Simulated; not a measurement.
**Energy ranking of HCl4 structures**

These are results of DFT PBE+D3(BJ), scalar-relativistic, plane waves, PAW, not measurements. Settings: cutoff 420 eV, Γ-centred meshes spaced at most about 0.3 Å⁻¹, and about 0.25 Å⁻¹ or finer for metals (2π included), Gaussian smearing. No spin polarisation.

The zero of energy is the elements' standard structures at the same level (Cl₂, H₂ as molecules); no fitted shifts are applied.

All energies are static (0 K, no zero-point motion). The comparison covers the computed candidates alone. The k mesh leaves some 4 meV/atom of noise in the energy of each metallic cell. In I4/mmm, P-43m, I-43m, F-43m, Pm-3m at 16.7 Å³/atom and others an odd number of electrons in the primitive cell allows no gap without spin; a larger cell or a magnetic state could open one. A magnetic state wasn't ruled out in cells without spin, among them I4/mmm, P-43m, I-43m, F-43m, Pm-3m at 16.7 Å³/atom and others. With hydrogen, zero-point motion can shift formation energies by some tens of meV/atom.

Invented guesses were relaxed alike, and ends that match in structure were merged. ΔE counts from the first row. Coordination counts Cl atoms around H (those within 1.25 times the shortest such distance or 1.15 times the sum of covalent radii, 1.27 where that leaves under three; a plus sign parts nearer from farther groups; the shortest distance is added where it exceeds 1.18 times the sum of covalent radii). The ends were matched against large subsets of the Crystallography Open Database and the Materials Project, so a missing match doesn't prove that a structure is unreported.

| # | reached from | type and space group | atoms | Å³/atom | coordination | ΔE (meV/atom) | gap on mesh (eV) | in databases |
| --- | --- | --- | --- | --- | --- | --- | --- | --- |
| 1 | NbF4 type (I4/mmm) | I4/mmm (No. 139) | 5 | 20.6 | H 2 | 0 | 0.00 | no match |
| 2 | SnI4 type (P-43m) | P-43m (No. 215) | 5 | 17.6 | H 4 | 168 | 0.00 | no match |
| 3 | SiF4 type (I-43m) | I-43m (No. 217) | 5 | 19.1 | H 4 | 170 | 0.00 | no match |
| 4 | random cell | F-43m (No. 216) | 5 | 29.1 | H 4 | 193 | 0.00 | no match |
| 5 | random cell | Pm-3m (No. 221) | 5 | 16.7 | H 6 from 2.2 Å | 354 | 0.00 | no match |
| 6 | Hg4Pt type (Im-3m) | Im-3m (No. 229) | 5 | 18.7 | H 8 from 2.5 Å | 443 | 0.00 | no match |
| 7 | Mn4N type (Pm-3m) | Pm-3m (No. 221) | 5 | 23.4 | H 12+8 from 3.5 Å | 542 | 0.00 | no match |

The lowest: Space group I4/mmm (No. 139), tetragonal, a = 5.142 Å, c = 7.808 Å. Around H lie 2 Cl at 1.51 Å and 4 Cl at 2.57 Å; Cl on a site of symmetry mmm is surrounded by 2 H at 2.57 Å and 4 Cl at 2.98 Å; around Cl on a site of symmetry 4mm lie 1 H at 1.51 Å and 5 Cl at 2.98–3.02 Å. Its energy over the elements is +0.24 eV/atom. A positive value: parting into the elements would lower its energy. An observed structure of this formula, if there is one, may be missing.

```xyz
5
Lattice="-2.5712 2.5712 3.9039 2.5712 -2.5712 3.9039 2.5712 2.5712 -3.9039" Properties=species:S:1:pos:R:3 pbc="T T T"
H     0.0000    0.0000    0.0000
Cl    0.0000    2.5712    0.0000
Cl    2.5712    0.0000    0.0000
Cl    0.0000    0.0000    1.5093
Cl    0.0000    0.0000    6.2986
```

The second: Space group P-43m (No. 215), cubic, a = 4.448 Å. Around H lie 4 Cl at 1.89 Å; around Cl lies 1 H at 1.89 Å. Counting Cl atoms around H, the first has H 2 and the second has H 4. Cells relaxed within their symmetry can be saddle points. Some structure types and database cells were kept out of the candidates from the start, so a known form may be missing.
